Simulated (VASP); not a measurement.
# The (0 0 1) face of TiHg in VASP, part 2 of 6

Wanted: how the (0 0 1) face of TiHg relaxes, and what it costs to take an electron out. The start is a cell from a database of measured crystal structures.

VASP 6.6.1, plane waves and PAW; the level of theory is named at each step.

So far. Step 2 (The bulk reference): Energy at zero smearing: -9.15520 eV.

## 3. Surface relaxation

This step: PBEsol; plane waves and PAW (Ti_sv, Hg) (VASP 6.6.1).

System of this step: TiHg. The cell holds 6 atoms: 3 Ti and 3 Hg. Cell: a = 3.009 Å, b = 3.009 Å, c = 25.102 Å, α = 90.0°, β = 90.0°, γ = 90.0°. It derives from TiHg. The (0 0 1) slab of TiHg, cut from the database cell. Vacuum lies along c.

The free atoms relax, while those held by selective dynamics keep their cut positions.

Contents of INCAR:

```
SYSTEM = TiHg
PREC = Normal
ENCUT = 300
EDIFF = 1E-05
NELM = 120
ISMEAR = 1
SIGMA = 0.2
LREAL = .FALSE.
ALGO = Fast
GGA = PS
NBANDS = 44
LORBIT = 11
LWAVE = .FALSE.
LCHARG = .FALSE.
KPAR = 2
IBRION = 2
NSW = 40
ISIF = 2
EDIFFG = -0.03
POTIM = 0.4
MAXMIX = 40
IDIPOL = 3
LDIPOL = .TRUE.
DIPOL = 0.5 0.5 0.5
```

Contents of POSCAR:

```
TiHg
1.0
    3.0090000000      0.0000000000      0.0000000000
    0.0000000000      3.0090000000      0.0000000000
    0.0000000000      0.0000000000     25.1025000000
Ti Hg
3 3
Selective dynamics
Direct
    0.5000000000      0.5000000000      0.2987750200  F F F
    0.5000000000      0.5000000000      0.4597550000  F F F
    0.5000000000      0.5000000000      0.6207349900  T T T
    0.0000000000      0.0000000000      0.3792650100  F F F
    0.0000000000      0.0000000000      0.5402450000  T T T
    0.0000000000      0.0000000000      0.7012249800  T T T
```

Contents of KPOINTS:

```
Automatic mesh
0
Gamma
9 9 1
0 0 0
```

PAW data sets: Ti_sv and Hg (PBE family, release 64).

The run is started by

```sh
$ mpirun -np 2 vasp_std
```

What it wrote:

```text
[banner, memory and clock lines left out]
running    2 mpi-ranks, on    1 nodes
 distrk:  each k-point on    1 cores,    2 groups
 distr:  one band on    1 cores,    1 groups

 POSCAR found type information on POSCAR TiHg
 POSCAR found :  2 types and       6 ions
 [... a notice as in an earlier step ...]

 LDA part: xc-table for (Slater+PW92), standard interpolation
 POSCAR, INCAR and KPOINTS ok, starting setup
 FFT: planning ... GRIDC
 FFT: planning ... GRID_SOFT
 FFT: planning ... GRID
 WAVECAR not read
 entering main loop
       N       E                     dE             d eps       ncg     rms          rms(c)
DAV:   1     0.624302016690E+03    0.62430E+03   -0.29111E+04  1560   0.114E+03
DAV:   2     0.391888294334E+02   -0.58511E+03   -0.57245E+03  1412   0.402E+02
DAV:   3    -0.202547184772E+02   -0.59444E+02   -0.58577E+02  2028   0.117E+02
DAV:   4    -0.289205331619E+02   -0.86658E+01   -0.86183E+01  2120   0.324E+01
DAV:   5    -0.295830290470E+02   -0.66250E+00   -0.66220E+00  1864   0.753E+00    0.173E+01
RMM:   6    -0.414221698289E+02   -0.11839E+02   -0.36456E+01  1598   0.262E+01    0.248E+01
RMM:   7    -0.572443679899E+02   -0.15822E+02   -0.30208E+01  1591   0.154E+01    0.263E+01
RMM:   8    -0.346676736305E+02    0.22577E+02   -0.20944E+01  1636   0.150E+01    0.227E+01
RMM:   9    -0.274689633410E+02    0.71987E+01   -0.31401E+00  1553   0.913E+00    0.110E+01
RMM:  10    -0.268051902384E+02    0.66377E+00   -0.19350E+00  1705   0.621E+00    0.827E+00
RMM:  11    -0.264771308606E+02    0.32806E+00   -0.73342E-01  1677   0.310E+00    0.830E+00
RMM:  12    -0.254420562196E+02    0.10351E+01   -0.68125E-01  1839   0.273E+00    0.291E+00
RMM:  13    -0.253649326374E+02    0.77124E-01   -0.16800E-01  1879   0.131E+00    0.158E+00
RMM:  14    -0.253581697215E+02    0.67629E-02   -0.92849E-02  1842   0.915E-01    0.114E+00
RMM:  15    -0.253676877816E+02   -0.95181E-02   -0.36782E-02  1878   0.782E-01    0.124E+00
RMM:  16    -0.253580187475E+02    0.96690E-02   -0.29639E-02  2026   0.570E-01    0.869E-01
RMM:  17    -0.253527524761E+02    0.52663E-02   -0.16513E-02  2059   0.343E-01    0.177E-01
WARNING in EDDRMM: call to ZHEGV failed, returncode =   8  4     26
RMM:  18    -0.253533465584E+02   -0.59408E-03   -0.98829E-03  1970   0.284E-01    0.125E-01
RMM:  19    -0.253540198596E+02   -0.67330E-03   -0.73561E-03  2024   0.191E-01    0.106E-01
RMM:  20    -0.253543619394E+02   -0.34208E-03   -0.34607E-03  1887   0.143E-01    0.935E-02
RMM:  21    -0.253546003060E+02   -0.23837E-03   -0.31415E-03  1759   0.117E-01    0.399E-02
WARNING in EDDRMM: call to ZHEGV failed, returncode =   8  4      9
RMM:  22    -0.253547801084E+02   -0.17980E-03   -0.18755E-03  1573   0.960E-02    0.124E-02
RMM:  23    -0.253549679474E+02   -0.18784E-03   -0.17409E-03  1547   0.832E-02    0.150E-02
RMM:  24    -0.253550786077E+02   -0.11066E-03   -0.10055E-03  1427   0.714E-02    0.767E-03
RMM:  25    -0.253551846600E+02   -0.10605E-03   -0.96766E-04  1432   0.640E-02    0.569E-03
RMM:  26    -0.253552448740E+02   -0.60214E-04   -0.59748E-04  1266   0.552E-02    0.508E-03
RMM:  27    -0.253553049615E+02   -0.60088E-04   -0.56994E-04  1298   0.506E-02    0.444E-03
RMM:  28    -0.253553455056E+02   -0.40544E-04   -0.37524E-04  1210   0.458E-02    0.287E-03
RMM:  29    -0.253553859494E+02   -0.40444E-04   -0.35276E-04  1282   0.429E-02    0.234E-03
RMM:  30    -0.253554144519E+02   -0.28503E-04   -0.24584E-04  1272   0.399E-02    0.239E-03
RMM:  31    -0.253554354982E+02   -0.21046E-04   -0.21743E-04  1116   0.360E-02    0.220E-03
RMM:  32    -0.253554490689E+02   -0.13571E-04   -0.15616E-04  1044   0.336E-02    0.266E-03
RMM:  33    -0.253554613263E+02   -0.12257E-04   -0.14339E-04  1058   0.317E-02    0.355E-03
RMM:  34    -0.253554696314E+02   -0.83050E-05   -0.99329E-05   977   0.297E-02
   1 F= -.25355470E+02 E0= -.25351290E+02  d E =-.253555E+02
 curvature:   0.00 expect dE= 0.000E+00 dE for cont linesearch  0.000E+00
 trial: gam= 0.00000 g(F)=  0.664E-02 g(S)=  0.000E+00 ort = 0.000E+00 (trialstep = 0.100E+01)
 search vector abs. value=  0.664E-02
 bond charge predicted
       N       E                     dE             d eps       ncg     rms          rms(c)
DAV:   1    -0.253582070706E+02   -0.27457E-02   -0.19364E+00  1604   0.694E+00    0.144E-01
RMM:   2    -0.253611585255E+02   -0.29515E-02   -0.30440E-02  1467   0.868E-01    0.200E-01
RMM:   3    -0.253613272303E+02   -0.16870E-03   -0.39448E-03  1571   0.329E-01    0.119E-01
RMM:   4    -0.253614216877E+02   -0.94457E-04   -0.11790E-03  1759   0.144E-01    0.126E-01
RMM:   5    -0.253614519064E+02   -0.30219E-04   -0.54126E-04  1738   0.987E-02    0.160E-01
RMM:   6    -0.253614439281E+02    0.79784E-05   -0.25985E-04  1635   0.592E-02    0.162E-01
RMM:   7    -0.253614526557E+02   -0.87276E-05   -0.98590E-05  1294   0.323E-02
   2 F= -.25361453E+02 E0= -.25357229E+02  d E =-.598302E-02
[... from here on, the cycles between the ionic steps are left out ...]
   3 F= -.25367506E+02 E0= -.25363133E+02  d E =-.120364E-01
[...]
WARNING in EDDRMM: call to ZHEGV failed, returncode =   6  3     34
[...]
WARNING in EDDRMM: call to ZHEGV failed, returncode =   6  3     37
   4 F= -.25371943E+02 E0= -.25367428E+02  d E =-.164735E-01
[...]
WARNING in EDDRMM: call to ZHEGV failed, returncode =   8  4     17
   5 F= -.25369250E+02 E0= -.25364553E+02  d E =-.137807E-01
   6 F= -.25371475E+02 E0= -.25366747E+02  d E =-.222477E-02
   7 F= -.25375112E+02 E0= -.25370631E+02  d E =-.586154E-02
   8 F= -.25375221E+02 E0= -.25370757E+02  d E =-.597043E-02
   9 F= -.25377763E+02 E0= -.25373442E+02  d E =-.254177E-02
  10 F= -.25382837E+02 E0= -.25378907E+02  d E =-.761622E-02
[...]
WARNING in EDDRMM: call to ZHEGV failed, returncode =   6  3      7
  11 F= -.25379846E+02 E0= -.25376549E+02  d E =-.462572E-02
  12 F= -.25383939E+02 E0= -.25380285E+02  d E =-.871839E-02
[...]
WARNING in EDDRMM: call to ZHEGV failed, returncode =   8  4      6
  13 F= -.25383926E+02 E0= -.25380226E+02  d E =-.870554E-02
  14 F= -.25383871E+02 E0= -.25380041E+02  d E =0.551111E-04
 trial-energy change:    0.000055  1 .order   -0.000021   -0.000782    0.000740
 step:   1.8565(harm=  2.1689)  dis= 0.00342  next Energy=   -25.384092 (dE=-0.165E-03)
 bond charge predicted
       N       E                     dE             d eps       ncg     rms          rms(c)
DAV:   1    -0.253830093872E+02    0.86893E-03   -0.25011E-01  1456   0.339E+00    0.663E-02
RMM:   2    -0.253838948079E+02   -0.88542E-03   -0.90368E-03  1497   0.436E-01    0.236E-02
RMM:   3    -0.253840204979E+02   -0.12569E-03   -0.12668E-03  1561   0.158E-01    0.758E-03
RMM:   4    -0.253840583409E+02   -0.37843E-04   -0.38196E-04  1500   0.726E-02    0.882E-03
RMM:   5    -0.253840724577E+02   -0.14117E-04   -0.15784E-04  1329   0.407E-02    0.550E-03
RMM:   6    -0.253840786174E+02   -0.61597E-05   -0.75072E-05  1125   0.292E-02
  15 F= -.25384079E+02 E0= -.25380309E+02  d E =-.152303E-03
 curvature:  -1.07 expect dE=-0.277E-05 dE for cont linesearch -0.279E-06
 trial: gam=-0.01434 g(F)=  0.259E-05 g(S)=  0.000E+00 ort = 0.698E-05 (trialstep = 0.375E+01)
 search vector abs. value=  0.243E-05
 reached required accuracy - stopping structural energy minimisation
```

It took 6.3 min on 2 MPI ranks of AMD EPYC 7R43, shared host; peak memory 0.34 GiB; 13 min of CPU time.

From OUTCAR (step 3):

```text
  LATTYP: Found a simple tetragonal cell.
 ALAT       =     3.0090000000
 C/A-ratio  =     8.3424725823

 Subroutine GETGRP returns: Found  8 space group operations
 (whereof  8 operations were pure point group operations)

The static configuration has the point symmetry C_4v.

 Found     15 irreducible k-points:

   k-points           NKPTS =     15   k-points in BZ     NKDIM =     15   number of bands    NBANDS=     44

   dimension x,y,z NGX =    14 NGY =   14 NGZ =  108
   dimension x,y,z NGXF=    28 NGYF=   28 NGZF=  216

   ENCUT  =  300.0 eV  22.05 Ry    4.70 a.u.   4.25  4.25 35.45*2*pi/ulx,y,z

   NELECT =      72.0000    total number of electrons

 dipolmoment           0.000000      0.000000      0.008730 electrons x Angstroem

 E-fermi :   0.9668

 k-point     1 :       0.0000    0.0000    0.0000
  band No.  band energies     occupation
    ...
     32      -1.4899      2.00000
     33       0.0480      2.00000
     34       0.2648      2.00001
     35       0.3550      2.00013
     36       0.4780      2.00296
     37       1.0355      0.45459
     38       1.8563     -0.00000
     39       1.8854     -0.00000
     40       2.1630     -0.00000
     41       2.2624     -0.00000
    ...

 k-point     2 :       0.1111    0.0000    0.0000
  band No.  band energies     occupation
    ...
     32      -1.3051      2.00000
     33       0.1237      2.00000
     34       0.4059      2.00053
     35       0.4691      2.00244
     36       0.5739      2.01791
     37       1.0620      0.28658
     38       1.6022     -0.00007
     39       1.6675     -0.00001
     40       1.8843     -0.00000
     41       2.3255     -0.00000
    ...

  Total       -2.8099045     -2.8099045     -1.3780017      0.0000000      0.0000000     -0.0000000
  in kB      -19.8080078    -19.8080078     -9.7140197      0.0000000      0.0000000     -0.0000000
  external PRESSURE =     -16.4433451 kB  Pullay stress =       0.0000000 kB

  energy-cutoff  :      300.00
  volume of cell :      227.28
      direct lattice vectors                 reciprocal lattice vectors
     3.009000000  0.000000000  0.000000000     0.332336324  0.000000000  0.000000000
     0.000000000  3.009000000  0.000000000     0.000000000  0.332336324  0.000000000
     0.000000000  0.000000000 25.102500000     0.000000000  0.000000000  0.039836670

 POSITION                                       TOTAL-FORCE (eV/Angst)
 -----------------------------------------------------------------------------------
      1.50450      1.50450      7.50000        -0.000000      0.000000      0.259559
      1.50450      1.50450     11.54100        -0.000000     -0.000000     -0.149789
      1.50450      1.50450     15.49690        -0.000000      0.000000     -0.003441
      0.00000      0.00000      9.52050        -0.000000     -0.000000     -0.097595
      0.00000      0.00000     13.51485         0.000000      0.000000     -0.007293
      0.00000      0.00000     17.41587        -0.000000      0.000000     -0.001441
 -----------------------------------------------------------------------------------
    total drift:                                0.000000      0.000000     -0.009552

  FREE ENERGIE OF THE ION-ELECTRON SYSTEM (eV)
  ---------------------------------------------------
  free  energy   TOTEN  =       -25.3840786174 eV

  energy  without entropy=      -25.3727683426  energy(sigma->0) =      -25.38030853

 reached required accuracy - stopping structural energy minimisation

 vacuum level on the upper side and lower side of the slab         5.003         4.811

 total charge
# of ion       s       p       d       tot
------------------------------------------
    1        2.182   6.039   1.871  10.093
    2        2.171   6.092   1.884  10.147
    3        2.174   6.090   1.915  10.179
    4        0.847   0.608   9.202  10.657
    5        0.853   0.630   9.203  10.686
    6        0.861   0.419   9.260  10.539
--------------------------------------------------
tot          9.087  19.879  33.335  62.301

[... 7 further parts left out ...]
```

CONTCAR:

```
TiHg
   1.00000000000000
     3.0089999999999999    0.0000000000000000    0.0000000000000000
     0.0000000000000000    3.0089999999999999    0.0000000000000000
     0.0000000000000000    0.0000000000000000   25.1024999999999991
  Ti              Hg
     3     3
Selective dynamics
Direct
     0.5000000000000000    0.5000000000000000    0.2987750200000008   F   F   F
     0.5000000000000000    0.5000000000000000    0.4597550000000012   F   F   F
     0.5000000000000000    0.5000000000000000    0.6173447037243175   T   T   T
     0.0000000000000000    0.0000000000000000    0.3792650099999975   F   F   F
     0.0000000000000000    0.0000000000000000    0.5383864910902838   T   T   T
     0.0000000000000000    0.0000000000000000    0.6937903930372966   T   T   T
```

The run keeps the 8 symmetry operations of its start, so it cannot find a distortion of lower symmetry.

The steps of the relaxation:

```csv
step,energy less that of the first step (eV),largest force (eV/Å)
1,0.0000,0.3721
2,-0.0060,0.3047
3,-0.0120,0.2045
4,-0.0165,0.3085
5,-0.0138,0.1732
6,-0.0160,0.1533
7,-0.0196,0.1404
8,-0.0198,0.1745
9,-0.0223,0.1500
10,-0.0274,0.0807
11,-0.0244,0.1195
12,-0.0285,0.0583
13,-0.0285,0.0521
14,-0.0284,0.0511
15,-0.0286,0.0073
```

The atoms that moved most (Å):

```csv
atom,dx,dy,dz,length
Hg6,0.000,0.000,-0.187,0.187
Ti3,0.000,0.000,-0.085,0.085
Hg5,0.000,0.000,-0.047,0.047
```

Final coordinates:

```xyz
6
Lattice="3.0090 0.0000 0.0000 0.0000 3.0090 0.0000 0.0000 0.0000 25.1025" Properties=species:S:1:pos:R:3
Ti    1.5045    1.5045    7.5000
Ti    1.5045    1.5045   11.5410
Ti    1.5045    1.5045   15.4969
Hg    0.0000    0.0000    9.5205
Hg    0.0000    0.0000   13.5148
Hg    0.0000    0.0000   17.4159
```

This step gave:

- electronic cycles: 234
- electrons: 72
- free energy (TOTEN): -25.38 eV
- energy at zero smearing: -25.38 eV
- Fermi energy: 0.9668 eV
- dipole moment: 0, 0, 0.00873 e·Å

The run ended after 15 ionic steps, 0.029 eV below its first step, once the forces on the free atoms met EDIFFG = -0.03.

Only the dipole across the slab is computed (IDIPOL = 3); zeros along the plane are no results.

(Continued in part 3 of 6.)

[Lines on the potential files, build, host, timing and source positions are cut from VASP's logs without a mark.]

[Logs are printed without paths, hosts, clocks, repeated set-up lines and the standing remarks that a program may print on its own settings, such as how far it seeks lower states.]

[Hosts, paths, dates, database ids (printed as entryN), source tags and the programs' standing remarks are cut or masked in the printed files.]

[In band tables of VASP the shares of atoms and orbitals are scaled to a sum of 1 inside the atoms' spheres.]

[Runs that stopped without an error message from VASP are left out.]

[VASP counts the dipole in electrons times Å, so a positive number points the physical dipole along −c.]
